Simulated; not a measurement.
# P2W: how well frozen cores do

The same cell of P2W is computed with full-potential LAPW, PAW on the default files and datasets made for this crystal, to set the results side by side.

Method: DFT PBE, scalar-relativistic.

1 further run of the same task is left out (set aside as unsound or not needed).

## (1) The starting structure

Symmetry: Fm-3m, No. 225, cubic system. The conventional cell has a = 5.862 Å, b = 5.862 Å, c = 5.862 Å, α = 90.00°, β = 90.00°, γ = 90.00°. W (site symmetry m-3m) has 8 P at 2.54 Å as nearest neighbours. P (site symmetry -43m) has 4 W at 2.54 Å as nearest neighbours.

Coordinates:

```cif
data_structure
_symmetry_space_group_name_H-M 'Fm-3m'
_symmetry_Int_Tables_number 225
_cell_length_a 5.8622
_cell_length_b 5.8622
_cell_length_c 5.8622
_cell_angle_alpha 90.000
_cell_angle_beta 90.000
_cell_angle_gamma 90.000
_cell_volume 201.46
loop_
_atom_site_label
_atom_site_type_symbol
_atom_site_symmetry_multiplicity
_atom_site_Wyckoff_symbol
_atom_site_fract_x
_atom_site_fract_y
_atom_site_fract_z
_atom_site_occupancy
W1 W 4 a 0.00000 0.00000 0.00000 1
P1 P 8 c 0.25000 0.75000 0.75000 1
```

The file gives the conventional cell by its symmetry; the runs use the cell typed in the input.

The structure (fluorite type) was typed from a prototype and relaxed by PAW; whether it is the ground state wasn't tested.

Atoms are numbered in the order of the input: W1, P2, P3.

## (2) Full-potential LAPW

Input file input.yaml:

```yaml
crystal:
  lattice:
    - [0.0, 2.9311164723, 2.9311164723]
    - [2.9311164723, 0.0, 2.9311164723]
    - [2.9311164723, 2.9311164723, 0.0]
  atoms:
    - { symbol: W, position: [0.0, 0.0, 0.0] }
    - { symbol: P, position: [0.25, 0.25, 0.25] }
    - { symbol: P, position: [0.75, 0.75, 0.75] }
kpoints:
  mp_grid: { grid: [12, 12, 12] }
  band_path:
    path:
      - [0.0, 0.0, 0.0]
      - [0.5, 0.0, 0.5]
      - [0.625, 0.25, 0.625]
      - [0.375, 0.375, 0.75]
      - [0.0, 0.0, 0.0]
      - [0.5, 0.5, 0.5]
      - [0.5, 0.25, 0.75]
      - [0.5, 0.0, 0.5]
    npoints: 8
scf:
  occupations: { method: fermi_dirac, width: 0.03 }
hamiltonian:
  xc: pbe
  pseudopotentials: { kind: all_electron, lapw: { basis_error: 0.001 } }
output:
  forces: true
  stress: true
  eigenvalues: true
  populations: true
  dos: { projected: true, de: 0.2, e_range: [-14, 8] }
```

Standard output:

```text
W: projections on atomic orbitals take those of the free atom 1s2 2s2 2p6 3s2 3p6 3d10 4s2 4p6 4d10 4f14 5s2 5p6 5d4 6s2, of charge +0.00 (hamiltonian.pseudopotentials.projection_atoms)
P: projections on atomic orbitals take those of the free atom 1s2 2s2 2p6 3s2 3p3, of charge +0.00 (hamiltonian.pseudopotentials.projection_atoms)
LAPW: plane waves up to 8.103 Å⁻¹, error target 1.0e-3 eV per atom; small_component_spin mean_spin; P in spheres of 1.097 Å, 13 of its electrons in bands, Dirac shells []; W in spheres of 1.441 Å, 38 of its electrons in bands, Dirac shells []
Engine: dft
Pseudopotentials: kind: all_electron
Pseudopotential: W, LAPW, valence charge 38, Koelling and Harmon's equation, gaussian nucleus
Pseudopotential: P, LAPW, valence charge 13, Koelling and Harmon's equation, gaussian nucleus
Functional definition: PBE
  parameter kappa = 0.804
  parameter beta = 0.06672455060314922
  exchange = pbe_x(kappa = kappa, mu = beta*pi^2/3)
  correlation = pbe_c(beta = beta)
Crystal: 3 atoms, lattice volume = 50.365 Å³
Basis set: ecut = 250.17254454700847 eV, 459 PW (Γ), exchange–correlation at level 2
Bands: 39, of which v1, the nominal top of the filled ones, is band 32 counted from 1 (31 counted from 0)
Symmetry: 48 space group operations
Space group: Fm-3m (ITA 225), of the structure as read, at distance tolerance 3.7e-5 Å
k-points: 72 of 1728
Non-local potential: W, projectors of the file, none
Non-local potential: P, projectors of the file, none
Initial density: superposition of atomic densities (chi_scale 0.1, normalization cell, long waves kept (reshape's long-wave potential 0.00 eV rms))
Initial wavefunctions: plane waves of lowest kinetic energy (no species holds an atomic orbital)
Functional: x = pbe(κ = 0.804, μ = 0.2195149727645171), c = pbe(β = 0.06672455060314922)
iter 1 solved again at ethr=6.29e-4 eV; its pass at ethr=1.00e-1 eV (dr2=4.02e-1 eV) is discarded
SCF iter   1: F=—  HF=-457819.429738 eV  |F-HF|=—  |Δ(HF+E_count)|=         —  Δρ=3.07e-2  dr2=4.03e-1  ethr=6.29e-4  ⟨swp⟩=2.4  Hψ=17988  notcnv=0
preconditioner: auto → LDOS  [metal: Δε(μ)=0.018 eV  Ē_g=19.713 eV  σ=0.030 eV  W_gap=0.14  n_scr=14 (ndim 8)  ℏωp=28.7 eV  f_vac=0.033  D(μ)=4.00/eV (n_scr^D=58)  β→1.0]
iter 2 solved again at ethr=4.08e-5 eV; its pass at ethr=6.29e-4 eV (dr2=2.61e-2 eV) is discarded
SCF iter   2: F=—  HF=-457819.317537 eV  |F-HF|=—  |Δ(HF+E_count)|=   1.12e-1  Δρ=6.68e-3  dr2=2.61e-2  ethr=4.08e-5  ⟨swp⟩=2.0  Hψ=14189  notcnv=0
SCF iter   3: F=—  HF=-457819.343870 eV  |F-HF|=—  |Δ(HF+E_count)|=   2.63e-2  Δρ=2.84e-3  dr2=5.92e-3  ethr=4.08e-5  ⟨swp⟩=2.0  Hψ=8424  notcnv=0
SCF iter   4: F=—  HF=-457819.289561 eV  |F-HF|=—  |Δ(HF+E_count)|=   5.43e-2  Δρ=1.60e-3  dr2=1.47e-3  ethr=9.25e-6  ⟨swp⟩=2.0  Hψ=7957  notcnv=0
SCF iter   5: F=—  HF=-457819.289628 eV  |F-HF|=—  |Δ(HF+E_count)|=         —  Δρ=2.27e-4  dr2=1.91e-5  ethr=2.29e-6  ⟨swp⟩=2.0  Hψ=7953  notcnv=0
the basis was enlarged: its passes take 164.7 KiB over the memory plan, 1 of 1 planned eigensolver slots
SCF iter   6: F=—  HF=-457819.289638 eV  |F-HF|=—  |Δ(HF+E_count)|=   1.03e-5  Δρ=9.72e-5  dr2=6.15e-6  ethr=2.99e-8  ⟨swp⟩=3.0  Hψ=8305  notcnv=0
SCF iter   7: F=-457819.289640 eV  HF=-457819.289640 eV  |F-HF|=1.73e-8  |Δ(HF+E_count)|=   2.12e-6  Δρ=1.20e-5  dr2=8.08e-8  ethr=9.61e-9  ⟨swp⟩=3.0  Hψ=8396  notcnv=0
SCF 1 converged in 7 iterations: F = -457819.289640 eV  dr2 = 8.08e-8
NSCF: frozen V_eff on 57 k-points
SCF converged after 7 iterations
Free energy (F): -457819.289640 eV
Harris-Foulkes:  -457819.289640 eV  (|F-HF|=1.73e-8)
Internal energy: -457819.278959 eV  (E = F + TS)
E sigma→0 (E₀):  -457819.284300 eV
Entropy (-TS):   -0.010681 eV (-3.560 meV/atom)
Fermi energy:    15.609672 eV
--- Per-component energies (eV) ---
  E_band       = -4283.934809
  E_kinetic    = 510565.809603
  E_xc         = -10096.656386
  E_electrostatic = -958288.432177  (all electrons and nuclei)
  E_smearing   = -0.010681  (= −TS)
  E_closure    = 0.000000  (closes the sum)
  E_atoms      = -457798.037151  (free atoms, spherical and without spin; not in F)
  Σ components = -457819.289640   (vs F -457819.289640, Δ=0.00e0)
  Basis errors (estimates in eV, not in F): energy 4.4e-4 per atom: plane waves 3.9e-4 (2.2e-4 summed), levels above the bands 5.3e-91, relativity 3.1e-8, radial functions 4.6e-5, core shells 5.2e-7; eigenvalues (radial functions only) 1.8e-6; not estimated: angular momenta, meshes, grids; target (lapw.basis_error) 1.0e-3; muffin-tin radii P 1.097 Å, W 1.441 Å
--- Forces (eV/Å), atoms counted from 1 ---
  atom   1  W      0.00000000    -0.00000000     0.00000000
  atom   2  P     -0.00000000    -0.00000000     0.00000000
  atom   3  P      0.00000000    -0.00000000     0.00000000
  max |Σ_I F_I| component: 3.24e-17 eV/Å
--- Stress (GPa, compression-positive) ---
        0.044115       0.000000       0.000000
        0.000000       0.044115      -0.000000
        0.000000      -0.000000       0.044115
  P = ⅓ Tr σ = 0.0441 GPa (0.441 kbar)
--- Band table (eV; the first three rows and the last of 72) ---
  k-point 0: bands = ["-217.2860", "-217.2860", "-217.2785", "-217.2785", "-217.2785", "-153.0556", "-153.0555", "-103.5468", "-103.5468", "-103.5468", "-103.5466", "-103.5466", "-103.5466", "-58.1744", "-22.4736", "-22.4736", "-22.4736", "-12.4519", "-12.4519", "-12.4519", "-12.4468", "-12.4459", "-12.4459", "-12.4459", "1.7539", "8.7768", "10.0929", "10.0929", "10.0929", "14.5771", "14.5771", "17.0308", "17.0308", "17.0308", "19.9793", "19.9793", "19.9793", "21.6641", "21.6641"]
  k-point 1: bands = ["-217.2860", "-217.2860", "-217.2785", "-217.2785", "-217.2785", "-153.0556", "-153.0555", "-103.5468", "-103.5468", "-103.5468", "-103.5466", "-103.5466", "-103.5466", "-58.1744", "-22.4756", "-22.4739", "-22.4739", "-12.4520", "-12.4519", "-12.4519", "-12.4467", "-12.4459", "-12.4459", "-12.4459", "1.8438", "8.2235", "10.1482", "10.1482", "10.7386", "14.3963", "14.3963", "16.6971", "17.1640", "17.1640", "19.1996", "19.8763", "19.8763", "21.8719", "21.8719"]
  k-point 2: bands = ["-217.2860", "-217.2860", "-217.2785", "-217.2785", "-217.2785", "-153.0556", "-153.0555", "-103.5468", "-103.5468", "-103.5468", "-103.5466", "-103.5466", "-103.5466", "-58.1743", "-22.4810", "-22.4748", "-22.4748", "-12.4520", "-12.4519", "-12.4519", "-12.4465", "-12.4461", "-12.4461", "-12.4459", "2.1069", "7.3950", "10.3032", "10.3032", "11.8099", "14.0340", "14.0340", "15.7634", "17.2189", "17.2189", "18.3307", "19.8913", "19.8913", "22.3522", "22.3522"]
  k-point 71: bands = ["-217.2860", "-217.2860", "-217.2785", "-217.2785", "-217.2785", "-153.0555", "-153.0555", "-103.5468", "-103.5468", "-103.5467", "-103.5467", "-103.5465", "-103.5465", "-58.1738", "-22.4940", "-22.4940", "-22.4846", "-12.4517", "-12.4517", "-12.4515", "-12.4468", "-12.4468", "-12.4466", "-12.4453", "5.0312", "5.0312", "9.0085", "9.6002", "12.6656", "12.6656", "13.8460", "15.4919", "16.5078", "18.6744", "19.2181", "19.2181", "22.0159", "22.1774", "22.5612"]
--- Löwdin populations: 3 sites ---
  site symbol       q [e]
     0      W     73.7464
     1      P     15.0047
     2      P     15.0047
  spilling = 0.002348 (of n_electrons = 104.000000)
```

Run time: 40 s. Hardware: 1 thread, shared host.

Result: pressure 0.04 GPa; no gap.

Levels at the path's labelled points, in eV from the Fermi level:

```csv
point,band 29,band 30,band 31,band 32,band 33,band 34,band 35
Γ,-5.52,-1.03,-1.03,1.42,1.42,1.42,4.37
X,-4.28,-1.80,-1.80,-1.32,0.37,3.51,3.60
U,-4.10,-2.56,-1.49,-0.12,0.60,2.47,3.38
K,-4.10,-2.56,-1.49,-0.12,0.60,2.47,3.38
Γ,-5.52,-1.03,-1.03,1.42,1.42,1.42,4.37
L,-3.18,-1.84,-1.84,-1.35,-0.35,-0.35,3.44
W,-2.94,-2.94,-1.76,-0.12,0.90,3.06,3.61
X,-4.28,-1.80,-1.80,-1.32,0.37,3.51,3.60
```

States per cell, counted by energy window (eV from the Fermi level, on a grid of 0.20 eV):

```csv
from,to,total,P 3p,W 5d,P 3s
-10,-9,0.70,0.07,0.15,0.47
-9,-8,0.18,0.02,0.04,0.12
-8,-7,0.08,0.03,0.01,0.03
-7,-6,0.49,0.34,0.06,0.02
-6,-5,1.83,1.20,0.51,0.04
-5,-4,2.25,1.45,0.66,0.06
-4,-3,1.27,0.76,0.37,0.07
-3,-2,1.40,0.76,0.52,0.06
-2,-1,2.29,1.02,1.06,0.09
-1,0,1.94,0.60,1.09,0.11
0,1,2.99,0.81,1.88,0.11
1,2,1.17,0.63,0.39,0.06
2,3,0.56,0.28,0.14,0.06
3,4,1.67,0.52,0.65,0.22
4,5,1.74,0.82,0.53,0.08
```

## (3) PAW on the default files

input.yaml, as its differences from that of step 2:

```diff
@@ -26,3 +26,3 @@
   xc: pbe
-  pseudopotentials: { kind: all_electron, lapw: { basis_error: 0.001 } }
+  pseudopotentials: { kind: paw }
 output:
@@ -31,3 +31,5 @@
   eigenvalues: true
+  efg: { contact_densities: true }
   populations: true
+  bader: true
   dos: { projected: true, de: 0.2, e_range: [-14, 8] }
```

Standard output (excerpt; [...] marks lines left out):

```text
W: output.efg is read without spin–orbit coupling, which moves field gradients at and beside such atoms by some per cent and up to a factor of two; PAW files take it under magnetization.noncollinear and magnetization.spin_orbit
[...]
Pseudopotentials: kind: paw
Pseudopotential: W, paw, valence charge 14, recommended cutoff 420 eV (normal)
Pseudopotential: P, paw, valence charge 5, recommended cutoff 420 eV (normal)
[... 1 set-up line as earlier in the session ...]
[...]
Crystal: 3 atoms, lattice volume = 50.365 Å³
Basis set: ecut = 420 eV, 941 PW (Γ), exchange–correlation on 60×60×60 points (8 copies of the dense FFT grid, shifted against one another)
Bands: 16, of which v1, the nominal top of the filled ones, is band 12 counted from 1 (11 counted from 0)
[... 2 set-up lines as earlier in the session ...]
k-points: 72 of 1728
[...]
  atom   2  P  V_zz =    -0.000000   η = 0.0000   by run symmetry: forbidden
            electrostatic potential = -1500.502704 V   contact ρ = 16025.338287 e/Å³
  atom   3  P  V_zz =    -0.000000   η = 0.0000   by run symmetry: forbidden
            electrostatic potential = -1500.502704 V   contact ρ = 16025.338287 e/Å³
--- Band table (eV; the first three rows and the last of 72) ---
  k-point 0: bands = ["-61.0026", "-25.3001", "-25.3001", "-25.3001", "-1.0814", "5.9382", "7.2553", "7.2553", "7.2553", "11.7404", "11.7404", "14.1937", "14.1937", "14.1937", "17.1429", "17.1429"]
[...]
--- Löwdin populations: 3 sites ---
  site symbol       q [e]
     0      W     13.7810
     1      P      4.9835
     2      P      4.9835
  spilling = 0.010501 (of n_electrons = 24.000000)
--- Bader charges: 3 sites ---
  site symbol  charge [e]  shift [e]
     0      W      0.9320     0.0031
     1      P     -0.4660     0.0016
     2      P     -0.4660     0.0016
  estimated error of the sums over rays = 9.0e-4 e
```

Wall time 31 s (1 thread, shared host).

Result: pressure 0.03 GPa; no gap.

```csv
atom,Bader charge (e),basin volume (Å³)
W1,+0.93,15.17
P2,-0.47,17.60
```

## (4) Datasets made for this crystal

input.yaml, as its differences from that of step 3:

```diff
@@ -26,3 +26,3 @@
   xc: pbe
-  pseudopotentials: { kind: paw }
+  pseudopotentials: { kind: all_electron, datasets: crystal }
 output:
@@ -32,4 +32 @@
   efg: { contact_densities: true }
-  populations: true
-  bader: true
-  dos: { projected: true, de: 0.2, e_range: [-14, 8] }
```

Standard output (excerpt; [...] marks lines left out):

```text
[...]
W: output.efg is read without spin–orbit coupling, which moves field gradients at and beside such atoms by some per cent and up to a factor of two; PAW files take it under magnetization.noncollinear and magnetization.spin_orbit
[...]
[... 1 set-up line as earlier in the session ...]
Pseudopotential: W, paw, valence charge 28, recommended cutoff 300 eV (normal), Koelling and Harmon's equation, gaussian nucleus
Pseudopotential: P, paw, valence charge 5, recommended cutoff 300 eV (normal), Koelling and Harmon's equation, gaussian nucleus
[... 1 set-up line as earlier in the session ...]
[...]
Crystal: 3 atoms, lattice volume = 50.365 Å³
Basis set: ecut = 300 eV, 609 PW (Γ), exchange–correlation on 48×48×48 points (8 copies of the dense FFT grid, shifted against one another)
Bands: 12, of which v1, the nominal top of the filled ones, is band 8 counted from 1 (7 counted from 0)
[... 1 set-up line as earlier in the session ...]
[...]
        0.040555      -0.000000       0.000000
       -0.000000       0.040555      -0.000000
        0.000000      -0.000000       0.040555
  P = ⅓ Tr σ = 0.0406 GPa (0.406 kbar)
  It holds what live shells' own plane waves past their cutoff add
--- PAW observables at the nuclei: V_zz in 10²¹ V/m², potentials from the cell's mean, atoms counted from 1 ---
  atom   1  W  V_zz =    +0.000000   η = 0.0000   by run symmetry: forbidden
            electrostatic potential = -14808.051841 V   contact ρ = 8817717.957799 e/Å³
  atom   2  P  V_zz =    +0.000000   η = 0.0000   by run symmetry: forbidden
            electrostatic potential = -1500.450120 V   contact ρ = 16038.292595 e/Å³
  atom   3  P  V_zz =    -0.000000   η = 0.0000   by run symmetry: forbidden
            electrostatic potential = -1500.450120 V   contact ρ = 16038.292595 e/Å³
--- Band table (eV; the first three rows and the last of 72) ---
  k-point 0: bands = ["1.7541", "8.7770", "10.0930", "10.0930", "10.0930", "14.5771", "14.5771", "17.0310", "17.0310", "17.0310", "19.9792"]
[...]
```

Wall time 24 s (1 thread, shared host).

Result: pressure 0.04 GPa; no gap.

```csv
atom,contact density (e/Å³)
W1,8817718
P2,16038.29
```

## (5) Side by side

| method | pressure (GPa) | SCF cycles, all passes |
| --- | --- | --- |
| LAPW | 0.04 | 7 |
| PAW | 0.03 | 6 |
| crystal datasets | 0.04 | 11 |

## (6) Results

| quantity | value |
| --- | --- |
| pressure | LAPW 0.04, PAW 0.03, crystal datasets 0.04 GPa |
| gap (LAPW) | none |
| Bader charges (PAW) | W1 +0.93, P2 -0.47 e |

**Reading.** The pressure is within half a GPa of zero, so the volume is close to equilibrium at this level. There is no gap at this level; the crystal is a metal here. Within 0.3 eV of the Fermi level the largest projected share is W 5d (73 %). The projection holds only the free atom's occupied shells (W 6s, W 5d, P 3s, P 3p in this range). In pressure, PAW differs from LAPW by -0.01 GPa. Spin-orbit coupling is left out, though the cell holds W; in elements this heavy it can shift bands and gaps by tenths of an eV.
